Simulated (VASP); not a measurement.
# GaSb (F-43m) in VASP: a series of runs

GaSb is run at these levels: PBEsol, PBE+D3(BJ); tasks: single point.

All numbers are computed with VASP 6.6.1; they aren't measurements. Logs are shortened: lines on timing, memory, paths and dates and some standing lists are left out, and cuts for length are marked.

**What was measured.**

A printed reference work, data compilation reports, for a bulk crystal of GaSb at 4.2 K: band gap 0.811 eV (direct).

How close the calculation comes is told below.

### 1 The cell of the first run

The structure is cubic, space group F-43m (No. 216). The conventional cell has a = 6.074 Å, b = 6.074 Å, c = 6.074 Å, α = 90.00°, β = 90.00°, γ = 90.00°. Ga (site symmetry -43m) has 4 Sb at 2.63 Å within 3.5 Å. Sb (site symmetry -43m) has 4 Ga at 2.63 Å within 3.5 Å.

### 2 Single point, PBEsol (28.01 Å³/atom)

Input file INCAR:

```
ALGO     = Normal         # electronic algorithm
EDIFF    = 1E-6           # SCF threshold, eV
ENCUT    = 500            # plane-wave cutoff, eV
GGA      = PS             # functional
GGA_COMPAT= False        
ISIF     = 2              # what is computed and relaxed
ISMEAR   = 0              # smearing method
LASPH    = True           # aspherical terms in the spheres
LCHARG   = True           # write CHGCAR
LELF     = True           # ELF
LREAL    = False          # projectors in reciprocal space
LVHAR    = True         
LWAVE    = False          # write WAVECAR
NBANDS   = 16             # bands
NELM     = 120            # most SCF steps
PREC     = Accurate       # precision mode
SIGMA    = 0.05           # smearing width, eV
```

Input file KPOINTS:

```
k-points
0
Gamma
  6 6 6
```

Input file POSCAR:

```
GaSb
1.0
    0.0000000000      3.0368187905      3.0368187905
    3.0368187905      0.0000000000      3.0368187905
    3.0368187905      3.0368187905      0.0000000000
Ga Sb
1 1
Direct
    0.0000000000      0.0000000000      0.0000000000
    0.7500000000      0.7500000000      0.7500000000
```

Potentials or basis: VASP PAW PBE potentials, release 64 (Ga_d, Sb).

Launch:

```bash
cat potpaw_PBE.64/Ga_d/POTCAR potpaw_PBE.64/Sb/POTCAR > POTCAR
mpirun -np 1 vasp_std > vasp.out
```

OUTCAR:

```text
EDIFF = 1E-6
   ENCUT = 500
   GGA = PS
   ISIF = 2
   ISMEAR = 0
   LASPH = True
   LREAL = False
   NELM = 120
   PREC = Accurate

 ion  position               nearest neighbor table
   1  0.000  0.000  0.000-   2 2.63   2 2.63   2 2.63   2 2.63
   2  0.750  0.750  0.750-   1 2.63   1 2.63   1 2.63   1 2.63

  LATTYP: Found a face centered cubic cell.
 ALAT       =     6.0736375810

  Lattice vectors:

 A1 = (   0.0000000000,   3.0368187905,   3.0368187905)
 A2 = (   3.0368187905,   0.0000000000,   3.0368187905)
 A3 = (   3.0368187905,   3.0368187905,   0.0000000000)

Analysis of symmetry for initial positions (statically):
=====================================================================
 Subroutine PRICEL returns:
 Original cell was already a primitive cell.

 Routine SETGRP: Setting up the symmetry group for a
 face centered cubic supercell.

 Subroutine GETGRP returns: Found 24 space group operations
 (whereof 24 operations were pure point group operations)
 out of a pool of 48 trial point group operations.

The static configuration has the point symmetry T_d .

Analysis of symmetry for dynamics (positions and initial velocities):
=====================================================================
 Subroutine PRICEL returns:
 Original cell was already a primitive cell.

 Routine SETGRP: Setting up the symmetry group for a
 face centered cubic supercell.

 Subroutine GETGRP returns: Found 24 space group operations
 (whereof 24 operations were pure point group operations)
 out of a pool of 48 trial point group operations.

The dynamic configuration has the point symmetry T_d .

 Subroutine INISYM returns: Found 24 space group operations
 (whereof 24 operations are pure point group operations),
 and found     1 'primitive' translations

----------------------------------------------------------------------------------------

                                     Primitive cell

  volume of cell :      56.0127

  direct lattice vectors                    reciprocal lattice vectors
     0.000000000  3.036818790  3.036818790    -0.164645978  0.164645978  0.164645978
     3.036818790  0.000000000  3.036818790     0.164645978 -0.164645978  0.164645978
     3.036818790  3.036818790  0.000000000     0.164645978  0.164645978 -0.164645978

  length of vectors
     4.294710320  4.294710320  4.294710320     0.285175199  0.285175199  0.285175199

  position of ions in fractional coordinates (direct lattice)
     0.000000000  0.000000000  0.000000000
     0.750000000  0.750000000  0.750000000

  ion indices of the primitive-cell ions
   primitive index   ion index
                 1           1
                 2           2

----------------------------------------------------------------------------------------

 KPOINTS: k-points

Automatic generation of k-mesh.
 Grid dimensions read from file:
 generate k-points for:    6    6    6

 Generating k-lattice:

  Cartesian coordinates                     Fractional coordinates (reciprocal lattice)
    -0.027440996  0.027440996  0.027440996     0.166666667  0.000000000  0.000000000
     0.027440996 -0.027440996  0.027440996     0.000000000  0.166666667  0.000000000
     0.027440996  0.027440996 -0.027440996     0.000000000  0.000000000  0.166666667

  Length of vectors
     0.047529200  0.047529200  0.047529200

  Shift w.r.t. Gamma in fractional coordinates (k-lattice)
     0.000000000  0.000000000  0.000000000

 Subroutine IBZKPT returns following result:
 ===========================================

 Found     16 irreducible k-points:

 Following reciprocal coordinates:
            Coordinates               Weight
  0.000000  0.000000  0.000000      1.000000
  0.166667  0.000000  0.000000      8.000000
  0.333333  0.000000  0.000000      8.000000
  0.500000  0.000000  0.000000      4.000000
  0.166667  0.166667  0.000000      6.000000
  0.333333  0.166667  0.000000     24.000000
[... 8 lines left out ...]
 -0.333333  0.333333  0.166667     24.000000
 -0.333333  0.500000  0.166667     12.000000
   k-points           NKPTS =     16   k-points in BZ     NKDIM =     16   number of bands    NBANDS=     16
   number of dos      NEDOS =    301   number of ions     NIONS =      2
   total plane-waves  NPLWV =  32768
   dimension x,y,z NGX =    32 NGY =   32 NGZ =   32
   dimension x,y,z NGXF=    64 NGYF=   64 NGZF=   64
   ions per type =               1   1
   NGX,Y,Z   is equivalent  to a cutoff of  12.39, 12.39, 12.39 a.u.
   NGXF,Y,Z  is equivalent  to a cutoff of  24.77, 24.77, 24.77 a.u.
 SYSTEM =  unknown system
   PREC   = accura    normal or accurate (medium, high low for compatibility)
   ISTART =      0    job   : 0-new  1-cont  2-samecut
   ICHARG =      2    charge: 1-file 2-atom 10-const
   ISPIN  =      1    spin polarized calculation?
   LNONCOLLINEAR =      F non collinear calculations
   LSORBIT =      F    spin-orbit coupling
   LASPH  =      T    aspherical Exc in radial PAW
   ENCUT  =  500.0 eV  36.75 Ry    6.06 a.u.   7.83  7.83  7.83*2*pi/ulx,y,z
   NELM   =    120;   NELMIN=  2; NELMDL= -5     # of ELM steps
   EDIFF  = 0.1E-05   stopping-criterion for ELM
   LREAL  =      F    real-space projection
   EDIFFG = 0.1E-04   stopping-criterion for IOM
   NSW    =      0    number of steps for IOM
   IBRION =     -1    ionic relax: 0-MD 1-quasi-New 2-CG
   NFREE  =      0    steps in history (QN), initial steepest desc. (CG)
   ISIF   =      2    stress and relaxation
   ISYM   =      2    0-nonsym 1-usesym 2-fastsym
   POTIM  = 0.5000    time-step for ionic-motion
   TEBEG  =    0.0;   TEEND  =   0.0 temperature during run
   PSTRESS=    0.0 pullay stress
   NELECT =      18.0000    total number of electrons
   NUPDOWN=      -1.0000    fix difference up-down
   EMIN   =  10.00;   EMAX   =-10.00  energy-range for DOS
   EFERMI =   0.00;   METHOD = LEGACY
   ISMEAR =     0;   SIGMA  =   0.05  broadening in eV -4-tet -1-fermi 0-gaus
   EFERMI_NEDOS =   21; number of points for ismear=-14 and -15
   IALGO  =     38    algorithm
   IMIX   =      4    mixing-type and parameters
     AMIX     =   0.40;   BMIX     =  1.00
     AMIX_MAG =   1.60;   BMIX_MAG =  1.00
  volume/ion in A,a.u.               =      28.01       189.00
  Fermi-wavevector in a.u.,A,eV,Ry     =   1.121339  2.119023 17.107970  1.257400
  Thomas-Fermi vector in A             =   2.257991
   LORBIT       =      0    0 simple, 1 ext, 2 COOP (PROOUT), +10 PAW based schemes
   GGA     = PS    functional components
   LHFCALC =     F    Hartree Fock is set to
   AEXX    =    0.0000 exact exchange contribution
   IVDW    =     0    specifies the selected vdW correction
   LEPSILON=     F    determine dielectric tensor
   LRPA    =     F    only Hartree local field effects (RPA)
 non-spin polarized calculation
 Gauss-broadening in eV      SIGMA  =   0.05
  energy-cutoff  :      500.00
  volume of cell :       56.01
 maximum number of plane-waves:      1435
   NGX = 15   NGY = 15   NGZ = 15

 number of electron      17.9999985 magnetization

 Free energy of the ion-electron system (eV)
  ---------------------------------------------------
  ext. energy  EPLUGINS =         0.00000000
  ---------------------------------------------------
  free energy    TOTEN  =        -8.11805475 eV

  energy without entropy =       -8.11799921  energy(sigma->0) =       -8.11802698

 E-fermi :   5.0449     XC(G=0):  -9.3571

 val. band max:        4.9648491852   @ k =   0.0000   0.0000   0.0000
 cond. band min:       5.1088959242   @ k =   0.0000   0.0000   0.0000
 fundamental gap:      0.1440467390
 Fermi energy:         5.0449421618

 k-point     1 :       0.0000    0.0000    0.0000
  band No.  band energies     occupation
      1     -10.0898      2.00000
      2     -10.0898      2.00000
      3     -10.0898      2.00000
      4     -10.0363      2.00000
      5     -10.0363      2.00000
      6      -6.6940      2.00000
[... 8 lines left out ...]
     15      13.6035      0.00000
     16      13.6035      0.00000

 k-point     2 :       0.1667    0.0000    0.0000
  band No.  band energies     occupation
      1     -10.0978      2.00000
      2     -10.0865      2.00000
      3     -10.0865      2.00000
      4     -10.0367      2.00000
      5     -10.0367      2.00000
      6      -6.4033      2.00000
[... 8 lines left out ...]
     15      12.5412      0.00000
     16      12.5412      0.00000

 k-point     3 :       0.3333    0.0000    0.0000
  band No.  band energies     occupation
      1     -10.1133      2.00000
      2     -10.0806      2.00000
      3     -10.0806      2.00000
      4     -10.0366      2.00000
      5     -10.0366      2.00000
      6      -5.6251      2.00000
[... 8 lines left out ...]
     15      13.0662      0.00000
     16      13.0662      0.00000

 k-point     4 :       0.5000    0.0000    0.0000
  band No.  band energies     occupation
      1     -10.1208      2.00000
      2     -10.0782      2.00000
      3     -10.0782      2.00000
      4     -10.0360      2.00000
      5     -10.0360      2.00000
      6      -5.0048      2.00000
[... 8 lines left out ...]
     15      14.8917      0.00000
     16      14.8917      0.00000
[... 172 lines left out ...]
 k-point    14 :       0.5000    0.3333    0.1667
  band No.  band energies     occupation
      1     -10.1257      2.00000
      2     -10.0740      2.00000
      3     -10.0709      2.00000
      4     -10.0423      2.00000
      5     -10.0348      2.00000
      6      -4.9579      2.00000
[... 8 lines left out ...]
     15      14.0114      0.00000
     16      15.9934      0.00000

 k-point    15 :      -0.3333    0.3333    0.1667
  band No.  band energies     occupation
      1     -10.1292      2.00000
      2     -10.0733      2.00000
      3     -10.0681      2.00000
      4     -10.0415      2.00000
      5     -10.0361      2.00000
      6      -4.4002      2.00000
[... 8 lines left out ...]
     15      15.4491      0.00000
     16      15.7074      0.00000

 k-point    16 :      -0.3333    0.5000    0.1667
  band No.  band energies     occupation
      1     -10.1342      2.00000
      2     -10.0692      2.00000
      3     -10.0645      2.00000
      4     -10.0451      2.00000
      5     -10.0345      2.00000
      6      -4.1030      2.00000
[... 8 lines left out ...]
     15      15.0917      0.00000
     16      16.4011      0.00000

------------------------ aborting loop because EDIFF is reached ----------------------------------------

  FORCE on cell =-STRESS in cart. coord.  units (eV):
  Direction    XX          YY          ZZ          XY          YZ          ZX
  --------------------------------------------------------------------------------------
  -------------------------------------------------------------------------------------
  Total        0.3679117      0.3679117      0.3679117     -0.0000000      0.0000000     -0.0000000
  in kB       10.5236771     10.5236771     10.5236771     -0.0000000      0.0000000     -0.0000000
  external PRESSURE =      10.5236771 kB  Pullay stress =       0.0000000 kB

 VOLUME and BASIS-vectors are now :
 -----------------------------------------------------------------------------
  energy-cutoff  :      500.00
  volume of cell :       56.01
      direct lattice vectors                 reciprocal lattice vectors
     0.000000000  3.036818790  3.036818790    -0.164645978  0.164645978  0.164645978
     3.036818790  0.000000000  3.036818790     0.164645978 -0.164645978  0.164645978
     3.036818790  3.036818790  0.000000000     0.164645978  0.164645978 -0.164645978

 POSITION                                       TOTAL-FORCE (eV/Angst)
 -----------------------------------------------------------------------------------
      0.00000      0.00000      0.00000        -0.000000     -0.000000     -0.000000
      4.55523      4.55523      4.55523         0.000000      0.000000      0.000000
 -----------------------------------------------------------------------------------
    total drift:                               -0.000000     -0.000000     -0.000001

  FREE ENERGIE OF THE ION-ELECTRON SYSTEM (eV)
  ---------------------------------------------------
  free  energy   TOTEN  =        -8.1180547538 eV

  energy  without entropy=       -8.1179992117  energy(sigma->0) =       -8.11802698
```

Run time: 9.8 s. Hardware: 1 thread of Intel Xeon 8481C, shared host; peak memory 0.18 GiB.

What came out:

| Property | Result |
| --- | --- |
| Free energy | -8.1181 eV |
| Pressure | 1.1 GPa |
| Band gap on the k mesh | 0.14 eV |

Levels at points of the mesh, in eV from the valence-band top:
| k point | band 7 | band 8 | band 9 | band 10 | band 11 | band 12 |
| --- | --- | --- | --- | --- | --- | --- |
| (0.00, 0.00, 0.00) | 0.00 | 0.00 | 0.00 | 0.14 | 2.75 | 2.75 |
| (0.50, 0.00, 0.00) | -6.51 | -1.20 | -1.20 | 0.39 | 3.71 | 3.71 |
| (0.50, 0.50, 0.00) | -6.94 | -2.67 | -2.67 | 0.81 | 1.11 | 8.81 |

Caveat: semilocal functionals underestimate gaps, and a narrow one can read as zero; the PAW data sets were made with another functional, which shifts forces and pressure a little; spin-orbit coupling is left out, which moves the levels of the heavy elements. A k mesh can miss the band edges.

(Part 1 of 2 ends here.)

The gap in the log of VASP goes by the Fermi energy; the results here count the filled bands.